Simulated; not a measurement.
# Polarity and tunnelling in Mg/AlN/TaN, part 5 of 6

Wanted: the change of resistance of Mg/AlN/TaN with the barrier's polarity. The lower electrode is Mg hcp(0001), the upper one TaN rock salt(111); the barrier is AlN zinc blende(111) (whole bilayers). In the first transport cell, after relaxation, the nearest pair of electrode and barrier is Mg–N at 2.44 Å, at a slant, at the lower face and Ta–Al at 3.14 Å, at a slant, at the upper one. All share a net of side 3.151 Å, which strains the lower electrode by -1.2 %, the upper one by +0.8 % and the barrier by +1.3 %, against typed lattice constants near PBE's. The first steps treat the bulk electrodes alone.

PBE DFT, plane waves, PAW files (the session's first sound run).

So far, transmission at the Fermi level (a spin, zone mean): step 5 (T(E) of the junction, polarity N face on the lower electrode, gap between the …) 0.0123; step 6 (conductance on a fine mesh, polarity N face on the lower electrode, gap between …) 0.0286.

**8. The open system: T(E), polarity Al face on the lower electrode, gap between the electrodes 12.79 Å**

This step: PBE DFT, plane waves, PAW files; ballistic transmission by layer matching between semi-infinite leads.

System of this step: Mg/AlN/TaN. The cell holds 30 atoms: 11 Mg, 4 Al, 9 N and 6 Ta. Cell: a = 3.151 Å, b = 3.151 Å, c = 65.339 Å, α = 90.0°, β = 90.0°, γ = 120.0°. Regions: left electrode, 11 atoms (11 Mg); barrier, 8 atoms (4 Al and 4 N); right electrode, 11 atoms (6 Ta and 5 N). Vacuum lies along c.

A wide window again for the changed junction, to set beside the first polarity.

Contents of input.yaml:

```yaml
crystal:
  lattice:
    - [3.151, 0.0, 0.0]
    - [-1.5755, 2.7288460473, 0.0]
    - [0.0, 0.0, 65.3387506794]
  atoms:
    - { symbol: Mg, position: [0.33333333, 0.66666667, 0.1071339737] }
    - { symbol: Mg, position: [0.0, 0.0, 0.1468508952] }
    - { symbol: Mg, position: [0.33333333, 0.66666667, 0.1865678166] }
    - { symbol: Mg, position: [0.0, 0.0, 0.2262847381] }
    - { symbol: Mg, position: [0.33333333, 0.66666667, 0.2660016595] }
    - { symbol: Mg, position: [0.0, 0.0, 0.305718581] }
    - { symbol: Mg, position: [0.33333333, 0.66666667, 0.3454355024] }
    - { symbol: Mg, position: [0.0, 0.0, 0.3851524238] }
    - { symbol: Mg, position: [0.33333333, 0.66666667, 0.4248693453] }
    - { symbol: Mg, position: [0.0, 0.0, 0.4645862667] }
    - { symbol: Mg, position: [0.33333333, 0.66666667, 0.5046571893] }
    - { symbol: Al, position: [0.66666667, 0.33333333, 0.5427115499] }
    - { symbol: "N", position: [0.33333333, 0.66666667, 0.5531005734] }
    - { symbol: Al, position: [0.33333333, 0.66666667, 0.582071516] }
    - { symbol: "N", position: [0.0, 0.0, 0.5919437013] }
    - { symbol: Al, position: [0.0, 0.0, 0.6208683075] }
    - { symbol: "N", position: [0.66666667, 0.33333333, 0.6306737788] }
    - { symbol: Al, position: [0.66666667, 0.33333333, 0.6595300364] }
    - { symbol: "N", position: [0.33333333, 0.66666667, 0.6713277626] }
    - { symbol: Ta, position: [0.66666667, 0.33333333, 0.700337729] }
    - { symbol: "N", position: [0.0, 0.0, 0.7193612663] }
    - { symbol: Ta, position: [0.33333333, 0.66666667, 0.738639573] }
    - { symbol: "N", position: [0.66666667, 0.33333333, 0.7579178796] }
    - { symbol: Ta, position: [0.0, 0.0, 0.7771961863] }
    - { symbol: "N", position: [0.33333333, 0.66666667, 0.796474493] }
    - { symbol: Ta, position: [0.66666667, 0.33333333, 0.8157527996] }
    - { symbol: "N", position: [0.0, 0.0, 0.8350311063] }
    - { symbol: Ta, position: [0.33333333, 0.66666667, 0.8543094129] }
    - { symbol: "N", position: [0.66666667, 0.33333333, 0.8735877196] }
    - { symbol: Ta, position: [0.0, 0.0, 0.8928660263] }
kpoints:
  mp_grid: { grid: [12, 12, 1] }
scf:
  occupations: { method: fermi_dirac, width: 0.1 }
  max_iter: 150
hamiltonian:
  xc: pbe
output:
  transmission:
    kmesh: [12, 12]
    e_range: [-4, 2]
    de: 0.1
    leads: [[4, 6], [24, 26]]
  dos: { projected: true, e_range: [-6, 5], de: 0.05 }
  write_potential: true
  write_density: true
  volumetric_format: npy
```

Launch:

```
$ dft run input.yaml --threads 4 --pin off --max-ram 10240MiB --backend cpu --events-out ev --progress --plain --runs-dir out
```

Numbers of over 12 decimals in the logs are rounded to 6 here.

The log of the run:

```text
[...]
Crystal: 30 atoms, lattice volume = 561.821 Å³
Basis set: ecut = 420 eV, 10863 PW (Γ)
Bands: 153, of which v1, the nominal top of the filled ones, is band 123 counted from 1 (122 counted from 0)
Symmetry: 6 space group operations
[...]
k-points: 19 of 144 (time reversal used)
[...]
SCF iter   1: F=—  HF=-86377.442918 eV  |F-HF|=—  |Δ(HF+E_count)|=         —  Δρ=1.24e-2  dr2=4.05e2  ethr=1.77e-3  ⟨swp⟩=10.9  Hψ=15648  notcnv=0  defer=11
[...]
SCF iter  10: F=-86376.394486 eV  HF=-86376.394486 eV  |F-HF|=1.33e-8  |Δ(HF+E_count)|=  4.07e-10  Δρ=9.57e-7  dr2=1.68e-8  ethr=4.08e-11  ⟨swp⟩=14.6  Hψ=10411  notcnv=0
SCF 1 converged in 10 iterations: F = -86376.394486 eV  dr2 = 1.68e-8
[...]
transmission: 123 of 1197 steps passed
transmission: 241 of 1197 steps passed
[...]
transmission: 1197 of 1197 steps passed
[...]
SCF converged after 10 iterations
Free energy (F): -86376.394486 eV
[...]
Internal energy: -86376.024583 eV  (E = F + TS)
E sigma→0 (E₀):  -86376.209534 eV
Entropy (-TS):   -0.369903 eV (-12.330 meV/atom)
Fermi energy:    8.049644 eV
[...]
--- Band table (eV; the first three rows and the last of 19) ---
  k-point 0: bands = [... 119 lower, 6.4402, 6.6500, 6.6500, 6.7468, 7.0282, 7.4664, 7.5298, 7.5298, ... 26 higher]
  k-point 1: bands = [... 119 lower, 6.5553, 6.5774, 6.8461, 6.9992, 7.1396, 7.4653, 7.6102, 7.7043, ... 26 higher]
  k-point 2: bands = [... 119 lower, 6.8440, 6.9229, 6.9517, 7.3619, 7.4403, 7.7173, 8.0002, 8.0760, ... 26 higher]
  k-point 18: bands = [... 119 lower, 7.8363, 7.8844, 8.0245, 8.0296, 8.1878, 8.2106, 8.2172, 8.2348, ... 26 higher]
--- Transmission ---
  basis      : 73 plane waves across, 63 finite elements along
  points     : 19, standing for a mesh of 12 x 12
[...]
channels       : 8.402778e-1 a spin
[...]
slowest decay  : 0.0228 /Å at (0.2500, 0.0833)
[...]
channels       : 1.791667e0 a spin
[...]
slowest decay  : 0.0142 /Å at (0.3333, 0.3333)
  junction   : crystal 0 to crystal 1, 19.38 to 50.66 Å
    transmission   : 3.419347e-3 a spin
[...]
```

The job ended after 2.5 min (4 threads of Arm Neoverse V1, shared host; peak memory 3 GiB; 9.8 min of CPU time).

This step gave:

| Property | Result |
| --- | --- |
| free energy | -86376.3945 eV |
| Fermi energy | 8.050 eV |
| transmission at the Fermi level (a spin, zone mean) | 0.003419 |
| channels of the lower lead | 0.8403 |
| channels of the upper lead | 1.792 |
| potential step in the lower lead | 19.2 meV |
| potential step in the upper lead | 117.2 meV |

One spin. Table of transmission, zone mean by energy, zero at the Fermi level:

```
energy (eV)  transmission, zone mean
      -4.00                   0.0345
      -3.80                  0.00775
      -3.70                  0.00694
      -3.50                  0.00345
      -3.40                  0.00126
      -3.20                   7.5e-4
      -3.00                  0.00104
      -2.90                   8.9e-4
      -2.70                   4.5e-4
      -2.50                   3.2e-4
      -2.40                   7.9e-4
      -2.20                   9.0e-4
      -2.10                   7.9e-4
      -1.90                  0.00117
      -1.70                  0.00309
      -1.60                   7.3e-4
      -1.40                  0.00112
      -1.20                   6.9e-4
      -1.10                   6.0e-4
      -0.90                  0.00113
      -0.80                  0.00163
      -0.60                   9.1e-4
      -0.40                  0.00127
      -0.30                  0.00273
      -0.10                  0.00274
       0.00                  0.00342
       0.10                  0.00852
       0.20                   0.0606
       0.30                   0.0651
       0.40                   0.0361
       0.50                   0.0134
       0.70                   0.0157
       0.90                    0.118
       1.00                    0.125
       1.20                    0.128
       1.40                    0.168
       1.50                    0.162
       1.70                    0.218
       1.80                    0.232
       2.00                    0.345
```

One spin. Table of open channels, zone mean by energy, zero at the Fermi level:

```
energy (eV)  lower lead  upper lead
      -4.00       0.590       0.333
      -3.80       0.590       0.333
      -3.60       0.590       0.396
      -3.40       0.632       0.396
      -3.20       0.674       0.562
      -3.00       0.757       0.646
      -2.80       0.757       0.729
      -2.60       0.840       0.729
      -2.30       0.840       0.938
      -2.10       0.861        1.03
      -1.90       0.965        1.24
      -1.70           1        1.33
      -1.50           1        1.33
      -1.30       0.965        1.42
      -1.10        1.05        1.42
      -0.90        1.05        1.62
      -0.70       0.757        1.67
      -0.50       0.757        1.71
      -0.30       0.924        1.88
      -0.10        1.01        1.88
       0.00       0.840        1.79
       0.10       0.840        1.92
       0.30       0.896        1.93
       0.60        1.27        2.01
       0.80        1.19        2.39
       1.00        1.35        2.47
       1.20        1.23        2.56
       1.40        1.27        2.69
       1.60        1.23        3.02
       1.80        1.30        3.40
       2.00        1.30        3.52
```

Transmission over k1 and k2. At 0.0000 eV from the Fermi level; zeros and values more than six decades under the largest are shown at that floor.

log10 of the mean of each cell; the least values stand at a floor. Values, 12 rows by 12 columns:
```
-2.3 -7.0 -2.4 -4.4 -4.4 -2.4 -7.0 -2.3 -3.4 -7.0 -7.0 -3.4
-7.0 -2.4 -2.6 -7.0 -7.0 -7.0 -2.6 -2.4 -7.0 -7.0 -7.0 -7.0
-3.1 -4.4 -7.0 -3.3 -3.4 -3.4 -3.3 -7.0 -4.4 -3.1 -7.0 -7.0
-7.0 -4.4 -7.0 -3.4 -2.9 -2.6 -2.9 -3.4 -7.0 -4.4 -7.0 -3.4
-2.3 -2.4 -7.0 -3.4 -2.6 -2.1 -2.1 -2.6 -3.4 -7.0 -2.4 -2.3
-1.0 -7.0 -2.6 -3.3 -2.9 -2.1 -3.2 -2.1 -2.9 -3.3 -2.6 -7.0
-2.3 -2.3 -2.4 -7.0 -3.4 -2.6 -2.1 -2.1 -2.6 -3.4 -7.0 -2.4
-7.0 -3.4 -7.0 -4.4 -7.0 -3.4 -2.9 -2.6 -2.9 -3.4 -7.0 -4.4
-3.1 -7.0 -7.0 -3.1 -4.4 -7.0 -3.3 -3.4 -3.4 -3.3 -7.0 -4.4
-7.0 -7.0 -7.0 -7.0 -7.0 -2.4 -2.6 -7.0 -7.0 -7.0 -2.6 -2.4
-2.3 -3.4 -7.0 -7.0 -3.4 -2.3 -7.0 -2.4 -4.4 -4.4 -2.4 -7.0
-1.0 -2.3 -7.0 -3.1 -7.0 -2.3 -1.0 -2.3 -7.0 -3.1 -7.0 -2.3
```
Columns: k1 (b1) from -0.5 to 0.417; rows upwards: k2 (b2) from -0.5 to 0.417.

Open channels of the lower lead over k1 and k2. At 0.0000 eV from the Fermi level.

Ten even steps from '_' (0.00) to '@' (3.00):
```
**__--------__****____**
__----______----____@@__
----__--------__----____
__--__----------__--__**
**--__------------__--**
**__------------------__
****--__------------__--
__**__--__----------__--
--____----__--------__--
____@@____----______----
****____****__--------__
****__--__******__--__**
```
Columns: k1 (b1) from -0.5 to 0.417; rows upwards: k2 (b2) from -0.5 to 0.417.

Open channels of the upper lead over k1 and k2. At 0.0000 eV from the Fermi level.

Ten even steps from '0' (0.00) to '9' (3.00):
```
336336333663
363636363606
636999963666
333999993333
366999999663
333999999933
336699999966
333339999933
666636999963
360636363636
336633363363
333633333633
```
Columns: k1 (b1) from -0.5 to 0.417; rows upwards: k2 (b2) from -0.5 to 0.417.

Projected DOS an atom over height of the atomic layer and energy from the Fermi level. Layers: Mg Mg Mg Mg Mg Mg Mg Mg Mg Mg Mg Al N Al N Al N Al N Ta N Ta N Ta N Ta N Ta N Ta; projections on atoms miss part of the total, and the computed bands can run out at the top of the range; a column is the mean of 2 neighbouring layers, the last of those left over.

Ten even steps from '0' (0.01 states/eV) to '9' (1.24 states/eV), each cell a mean:
```
000001122656756
000001121767777
000001111797898
000001001787667
100001001564457
111111000453345
001011001433334
011111000423325
111101000323326
111111000322317
211111000212124
221111000222225
222221000111112
222221000111111
222221200111111
222221530000010
221221564200000
122211587500000
111111667800000
121121456811221
111111434522333
111110223434445
```
Columns: height of the atomic layer (Å) from 8.3 to 57.7 (not evenly spaced); rows upwards: energy from the Fermi level (eV) from -6 to 2.9.

At the Fermi level the transmission is 0.0034, as a zone mean for one spin on this coarse mesh. At the Fermi level the layers of this cell's barrier hold from 0.014 to 0.29 states an eV and atom. In the worse lead the potential repeats within 117 meV, which the program flags as too much for a lead, so G carries that doubt.

**9. Conductance on a fine mesh, polarity Al face on the lower electrode, gap between the electrodes 12.79 Å**

The conductance of the changed junction, on the mesh and energies of the first conductance run.

input.yaml, as its differences from that of step 8:

```diff
@@ -45,9 +45,5 @@
   transmission:
-    kmesh: [12, 12]
-    e_range: [-4, 2]
-    de: 0.1
+    kmesh: [30, 30]
+    e_range: [-0.26, 0.27]
+    de: 0.0375
     leads: [[4, 6], [24, 26]]
-  dos: { projected: true, e_range: [-6, 5], de: 0.05 }
-  write_potential: true
-  write_density: true
-  volumetric_format: npy
```

The log of the run:

```text
[...]
Crystal: 30 atoms, lattice volume = 561.821 Å³
Basis set: ecut = 420 eV, 10863 PW (Γ)
Bands: 153, of which v1, the nominal top of the filled ones, is band 123 counted from 1 (122 counted from 0)
Symmetry: 6 space group operations
[...]
k-points: 19 of 144 (time reversal used)
[...]
SCF iter   1: F=—  HF=-86377.442918 eV  |F-HF|=—  |Δ(HF+E_count)|=         —  Δρ=1.24e-2  dr2=4.05e2  ethr=1.77e-3  ⟨swp⟩=10.9  Hψ=15648  notcnv=0  defer=11
[...]
SCF iter  10: F=-86376.394486 eV  HF=-86376.394486 eV  |F-HF|=1.33e-8  |Δ(HF+E_count)|=  4.07e-10  Δρ=9.57e-7  dr2=1.68e-8  ethr=4.08e-11  ⟨swp⟩=14.6  Hψ=10411  notcnv=0
SCF 1 converged in 10 iterations: F = -86376.394486 eV  dr2 = 1.68e-8
[...]
transmission: 506 of 5005 steps passed
transmission: 1001 of 5005 steps passed
[...]
transmission: 5005 of 5005 steps passed
SCF converged after 10 iterations
Free energy (F): -86376.394486 eV
[...]
Internal energy: -86376.024583 eV  (E = F + TS)
E sigma→0 (E₀):  -86376.209534 eV
Entropy (-TS):   -0.369903 eV (-12.330 meV/atom)
Fermi energy:    8.049644 eV
[...]
--- Band table (eV; the first three rows and the last of 19) ---
  k-point 0: bands = [... 119 lower, 6.4402, 6.6500, 6.6500, 6.7468, 7.0282, 7.4664, 7.5298, 7.5298, ... 26 higher]
  k-point 1: bands = [... 119 lower, 6.5553, 6.5774, 6.8461, 6.9992, 7.1396, 7.4653, 7.6102, 7.7043, ... 26 higher]
  k-point 2: bands = [... 119 lower, 6.8440, 6.9229, 6.9517, 7.3619, 7.4403, 7.7173, 8.0002, 8.0760, ... 26 higher]
  k-point 18: bands = [... 119 lower, 7.8363, 7.8844, 8.0245, 8.0296, 8.1878, 8.2106, 8.2172, 8.2348, ... 26 higher]
--- Transmission ---
  basis      : 73 plane waves across, 55 finite elements along
  points     : 91, standing for a mesh of 30 x 30
[...]
filled         : 25.6 meV under the level at which it is neutral
    channels       : 8.544444e-1 a spin
[...]
slowest decay  : 0.0152 /Å at (0.2333, 0.0667)
[...]
filled         : 23.3 meV under the level at which it is neutral
    channels       : 1.880000e0 a spin
[...]
slowest decay  : 0.0142 /Å at (0.3333, 0.3333)
  junction   : crystal 0 to crystal 1, 19.38 to 50.66 Å
    transmission   : 4.556036e-3 a spin
[...]
resistance     : 2.1113e-1 Ω µm² beyond half of each lead's own
```

Elapsed: 3.5 min, on 4 threads; peak memory 2.5 GiB.

This step gave:

- transmission at the Fermi level (a spin, zone mean): 0.004556
- channels of the lower lead: 0.8544
- channels of the upper lead: 1.88
- ballistic conductance of the lower lead: 7.85e14 S/m²
- ballistic conductance of the upper lead: 1.67e15 S/m²
- junction conductance: 4.72e12 S/m²
- error estimates by source, in the log's order: 0.9, 1, 12.2, 166, 30.9 %
- resistance-area product beyond the leads: 0.2111 Ω um²

One spin. Transmission, zone mean against energy, zero at the Fermi level:

```
energy (eV)  transmission, zone mean
     -0.260                  0.00145
     -0.223                  0.00192
     -0.185                  0.00216
     -0.147                  0.00273
     -0.110                  0.00267
     -0.072                  0.00271
     -0.035                  0.00331
      0.003                  0.00456
      0.040                  0.00668
      0.077                   0.0103
      0.115                   0.0169
      0.152                   0.0295
      0.190                   0.0476
      0.228                   0.0602
      0.265                   0.0666
```

One spin. Open channels, zone mean against energy, zero at the Fermi level:

```
energy (eV)  lower lead  upper lead
     -0.260       0.801        1.85
     -0.223       0.861        1.85
     -0.185       0.861        1.88
     -0.147       0.888        1.83
     -0.110       0.821        1.81
     -0.072       0.821        1.85
     -0.035       0.861        1.83
      0.003       0.854        1.88
      0.040       0.908        1.84
      0.077       0.921        1.83
      0.115       0.908        1.81
      0.152       0.868        1.82
      0.190       0.921        1.89
      0.228       0.981        1.93
      0.265        1.00        1.94
```

Transmission over k1 and k2. At 0.0025 eV from the Fermi level.

Values, 12 rows by 16 columns, each cell a mean:
```
0.043 0.028 0.002 0.002 0.000 0.001 0.002 0.012 0.054 0.008 0.001 0.000 0.001 0.000 0.000 0.003
0.001 0.003 0.007 0.003 0.000 0.000 0.001 0.004 0.006 0.002 0.001 0.000 0.000 0.001 0.000 0.000
0.001 0.001 0.002 0.000 0.000 0.000 0.000 0.000 0.001 0.002 0.001 0.001 0.001 0.001 0.001 0.001
0.001 0.000 0.000 0.000 0.001 0.001 0.002 0.001 0.001 0.000 0.000 0.000 0.001 0.001 0.000 0.000
0.002 0.002 0.001 0.000 0.001 0.002 0.004 0.008 0.004 0.002 0.001 0.000 0.001 0.003 0.001 0.003
0.062 0.019 0.006 0.001 0.001 0.002 0.006 0.014 0.011 0.007 0.002 0.001 0.001 0.004 0.007 0.056
0.028 0.016 0.003 0.003 0.000 0.001 0.002 0.008 0.013 0.011 0.003 0.001 0.000 0.001 0.004 0.011
0.001 0.001 0.001 0.001 0.000 0.000 0.001 0.001 0.003 0.004 0.002 0.001 0.000 0.000 0.001 0.002
0.001 0.000 0.000 0.001 0.000 0.000 0.000 0.000 0.001 0.001 0.001 0.001 0.000 0.000 0.000 0.000
0.001 0.001 0.001 0.001 0.001 0.001 0.002 0.003 0.001 0.000 0.000 0.000 0.000 0.002 0.003 0.002
0.002 0.000 0.000 0.001 0.000 0.000 0.001 0.008 0.012 0.003 0.001 0.000 0.001 0.004 0.006 0.011
0.048 0.005 0.000 0.001 0.001 0.000 0.002 0.035 0.069 0.006 0.001 0.001 0.001 0.001 0.003 0.056
```
Columns: k1 (b1) from -0.5 to 0.467; rows upwards: k2 (b2) from -0.5 to 0.467.

G = 4.7e12 S/m² (1/G = 0.212 Ω µm²), 0.37 times the step before of this kind. The largest error estimate is 166 %, from the leads' potential steps. In the worse lead the potential repeats within 117 meV, which the program flags as too much for a lead, so G carries that doubt.

**10. Electroresistance**

This step: Tunnel electroresistance (G_up - G_down) / G_down from the conductances of both polarities, PBE DFT, plane waves, PAW files.

No new run: the two polarities are divided.

This step gave:

| Quantity | Value |
| --- | --- |
| conductance, first polarity (S/m²) | 1.26e13 |
| conductance, second polarity (S/m²) | 4.72e12 |
| electroresistance | 170 % |

The two conductances carry error estimates of up to 105 % and 166 %, which the ratio inherits.

(Continued in part 6 of 6.)

[Logs are printed without paths, hosts, clocks, repeated set-up lines and the standing remarks that a program may print on its own settings, such as how far it seeks lower states.]

[Hosts, paths, dates, database ids (printed as entryN), source tags and the programs' standing remarks are cut or masked in the printed files.]
